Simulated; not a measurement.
All numbers below come from DFT PBE, scalar-relativistic, plane waves, PAW. All cells share a 420 eV cutoff and Γ-centred k meshes spaced about 0.3 Å⁻¹ or finer (0.25 for metals, 2π included). No spin polarisation.

Relaxed forms of CdSnO₂:

Cell 1.

```cif
data_structure
_symmetry_space_group_name_H-M 'P4mm'
_symmetry_Int_Tables_number 99
_cell_length_a 4.0219
_cell_length_b 4.0219
_cell_length_c 4.7099
_cell_angle_alpha 90.000
_cell_angle_beta 90.000
_cell_angle_gamma 90.000
_cell_volume 76.19
loop_
_atom_site_label
_atom_site_type_symbol
_atom_site_symmetry_multiplicity
_atom_site_Wyckoff_symbol
_atom_site_fract_x
_atom_site_fract_y
_atom_site_fract_z
_atom_site_occupancy
Cd1 Cd 1 a 0.00000 0.00000 0.09932 1
Sn1 Sn 1 b 0.50000 0.50000 0.68654 1
O1 O 2 c 0.50000 0.00000 0.89747 1
```

Cell 2.

```cif
data_structure
_symmetry_space_group_name_H-M 'P6_3/mmc'
_symmetry_Int_Tables_number 194
_cell_length_a 3.2196
_cell_length_b 3.2196
_cell_length_c 16.9956
_cell_angle_alpha 90.000
_cell_angle_beta 90.000
_cell_angle_gamma 120.000
_cell_volume 152.57
loop_
_atom_site_label
_atom_site_type_symbol
_atom_site_symmetry_multiplicity
_atom_site_Wyckoff_symbol
_atom_site_fract_x
_atom_site_fract_y
_atom_site_fract_z
_atom_site_occupancy
Cd1 Cd 2 d 0.66667 0.33333 0.25000 1
Sn1 Sn 2 a 0.00000 0.00000 0.00000 1
O1 O 4 f 0.66667 0.33333 0.93860 1
```

Cell 3.

```cif
data_structure
_symmetry_space_group_name_H-M 'I4mm'
_symmetry_Int_Tables_number 107
_cell_length_a 3.9232
_cell_length_b 3.9232
_cell_length_c 9.7508
_cell_angle_alpha 90.000
_cell_angle_beta 90.000
_cell_angle_gamma 90.000
_cell_volume 150.08
loop_
_atom_site_label
_atom_site_type_symbol
_atom_site_symmetry_multiplicity
_atom_site_Wyckoff_symbol
_atom_site_fract_x
_atom_site_fract_y
_atom_site_fract_z
_atom_site_occupancy
Cd1 Cd 2 a 0.00000 0.00000 0.11423 1
Sn1 Sn 2 a 0.00000 0.00000 0.39909 1
O1 O 4 b 0.00000 0.50000 0.49150 1
```

Their energies and Kohn–Sham gaps, in order of energy:

| row | ΔE (meV/atom) | gap on mesh (eV) |
| --- | --- | --- |
| a | 0 | 0.64 |
| b | 128 | none |
| c | 195 | 0.87 |

Question: Which row belongs to which cell?

Answer: Row a is cell 3, row b is cell 2, row c is cell 1. Counting O atoms around Cd and Sn (those within 1.25 times the shortest such distance or 1.15 times the sum of covalent radii, 1.27 where that leaves under three; the shortest distance is added where it exceeds 1.18 times the sum of covalent radii): cell 1 (P4mm, 19.0 Å³/atom) has Cd 4, Sn 4; cell 2 (P6_3/mmc, 19.1 Å³/atom) has Cd 6 from 3.7 Å, Sn 6; cell 3 (I4mm, 18.8 Å³/atom) has Cd 4, Sn 4.

Gaps are read on each cell's k mesh and can be smaller between its points; Kohn–Sham gaps at this level usually fall short of measured ones, and a small gap can close altogether. Weakly bound directions are ill-defined at this level, which has no dispersion term (P4mm, P6_3/mmc), and this can change margins and order among such cells. With atoms moved at random, cell 1 (by 195 meV/atom) fell into a lower structure and cell 3 came back. Cell 2 had no clear such test and can be a saddle point.

Wall times, where recorded: PBE cell relaxation (3 runs, 4 to 8 atoms), 88 s to 2.7 min each on one thread; PBE phonon run, 15 min on 3 threads. They ran on Intel Xeon Platinum 8259CL (Skylake/Cascade Lake). Launch command of the longest: `dft run input.yaml --threads 3 --pin off --max-ram 7680MiB --backend cpu --events-out ev --progress --plain --runs-dir out`. This isn't a like-for-like benchmark. The hosts were shared, and the program was a development build.
